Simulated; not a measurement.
Input

```yaml
crystal:
  lattice:
    - [2.7473455275, 0.0, 0.0]
    - [-1.3736727638, 2.3792710198, 0.0]
    - [0.0, 0.0, 4.6227954541]
  atoms:
    - { symbol: Si, position: [0.3333333333, 0.6666666667, 0.25] }
    - { symbol: Si, position: [0.6666666667, 0.3333333333, 0.75] }
hamiltonian:
  xc: pbesol
  pseudopotentials:
    kind: paw
    paw:
      Si: "pseudopotentials/Si.paw"
basis:
  ecutwfc: 420
  fft_grid_basis: typed
kpoints:
  mp_grid: { grid: [15, 15, 8], shift: [0, 0, 0] }
magnetization:
  spin_polarized: false
scf:
  occupations: { method: fermi_dirac, width: 0.1 }
  lower_state_search: "off"
output:
  stress: true
```

Output

```
Warning: the record states the generating functional pbe (its physics header spells it `PBE`), which answers neither for hamiltonian.xc's functional nor for the pbesol family's — results may be inconsistent (PPs are generated against a specific XC)
Engine: dft, aarch64-unknown-linux-gnu
Pseudopotentials: kind: paw
Pseudopotential: Si, paw, valence charge 4, recommended cutoff 420 eV (normal) 
Functional definition: PBEsol
  exchange = pbesol_x
  correlation = pbesol_c
Crystal: 2 atoms, lattice volume = 30.218 Å³
Basis set: ecut = 420 eV, 585 PW (Γ)
Bands: 8, of which v1, the nominal top of the filled ones, is band 4 counted from 1 (3 counted from 0)
Symmetry: 24 space group operations
Space group: P63/mmc (ITA 194), of the structure as read, at distance tolerance 3.1e-5 Å
k-points: 135 of 1800
Non-local potential: Si, projectors of the file, l = 0: 2, l = 1: 2, l = 2: 2
PAW form: soft (Blöchl's): semilocal exchange-correlation on the pseudo side does not see the compensation charge
PAW frozen core: Si, regenerated for the run's functional, and the local potential with it (the file was generated under x = pbe(κ = 0.804, μ = 0.2195149727645171), c = pbe(β = 0.06672455060314922))
PAW one-centre angular grid: Si, 110 points (default); XC on 64 Gauss nodes
Initial density: superposition of atomic densities (neutral atoms: chi_scale 0, normalization atom), corrected by the library's trained network
Initial wavefunctions: pseudopotential atomic-orbital guess
Functional: x = pbesol(κ = 0.804, μ = 0.12345679012345678), c = pbesol(β = 0.046)
SCF iter   1: F=—  HF=-1242.202811 eV  |F-HF|=—  |Δ(HF+E_count)|=         —  Δρ=2.58e-3  dr2=1.05e-3  ethr=1.77e-3  ⟨swp⟩=5.3  Hψ=18846  notcnv=0  defer=8
automatic band count: the SCF goes on with 12 bands, as 8 were too few: the levels above may hold too much charge
SCF iter   2: F=—  HF=-1242.202840 eV  |F-HF|=—  |Δ(HF+E_count)|=   2.95e-5  Δρ=1.57e-3  dr2=4.21e-4  ethr=1.32e-5  ⟨swp⟩=1.3  Hψ=2771  notcnv=0  defer=8
SCF iter   3: F=—  HF=-1242.202836 eV  |F-HF|=—  |Δ(HF+E_count)|=   4.22e-6  Δρ=1.24e-4  dr2=4.09e-6  ethr=5.26e-6  ⟨swp⟩=1.9  Hψ=1741  notcnv=0  defer=8
SCF iter   4: F=—  HF=-1242.202837 eV  |F-HF|=—  |Δ(HF+E_count)|=   7.07e-7  Δρ=3.91e-5  dr2=3.70e-7  ethr=5.11e-8  ⟨swp⟩=1.4  Hψ=1495  notcnv=0  defer=8
iter 5 did not close the SCF: its close was put off for the readings that it lacked (scf_convergence_deferred on its scf_iter line)
SCF iter   5: F=-1242.202837 eV  HF=-1242.202837 eV  |F-HF|=1.80e-9  |Δ(HF+E_count)|=   1.24e-8  Δρ=3.70e-6  dr2=3.78e-9  ethr=4.63e-9  ⟨swp⟩=2.0  Hψ=1873  notcnv=0  defer=8
SCF iter   6: F=-1242.202837 eV  HF=-1242.202837 eV  |F-HF|=1.17e-10  |Δ(HF+E_count)|=   1.30e-9  Δρ=8.70e-7  dr2=2.23e-10  ethr=4.73e-11  ⟨swp⟩=1.0  Hψ=4035  notcnv=0
SCF 1 converged in 6 iterations: F = -1242.202837 eV  dr2 = 2.23e-10
SCF converged after 6 iterations
Free energy (F): -1242.202837 eV
Harris-Foulkes:  -1242.202837 eV  (|F-HF|=1.17e-10)
Internal energy: -1242.174071 eV  (E = F + TS)
E sigma→0 (E₀):  -1242.188454 eV
Entropy (-TS):   -0.028766 eV (-14.383 meV/atom)
Fermi energy:    10.073810 eV
--- Per-component energies (eV) ---
  E_band       = 36.154712
  E_kinetic    = 80.243629
  E_local      = 2.082569  (includes V_loc(G=0)·N_el)
  E_nonlocal   = 50.586769
  E_hartree    = 0.996340
  E_xc         = -110.611403
  E_vxc        = -95.181093  (∫ρ·V_xc dr)
  E_paw        = -996.402576  (= ΣΔE_a)
  E_vpaw       = -3.569877  (= ΣTr[D̂ρ^β])
  E_aug_tail   = 0.000015  (compensation charges beyond the density's cutoff)
  E_ewald      = -269.132536
  E_core_change = 0.063121  (= ΣΔE_core)
  E_smearing   = -0.028766  (= −TS)
  E_closure    = 0.000000  (closes the sum)
  Σ components = -1242.202837   (vs F -1242.202837, Δ=0.00e0)
--- Stress (GPa, compression-positive) ---
       -6.873676       0.000000       0.000000
        0.000000      -6.873676       0.000000
        0.000000       0.000000      -5.441145
  P = ⅓ Tr σ = -6.3962 GPa (-63.962 kbar)
```

Command:

```sh
dft run input.yaml --threads 2 --pin off --max-ram 5120MiB --backend cpu --events-out ev --progress --plain --runs-dir out
```

On 2 threads of Arm Neoverse V1 (shared host) this took about 1.4 s of wall time and 2.5 s of CPU time.
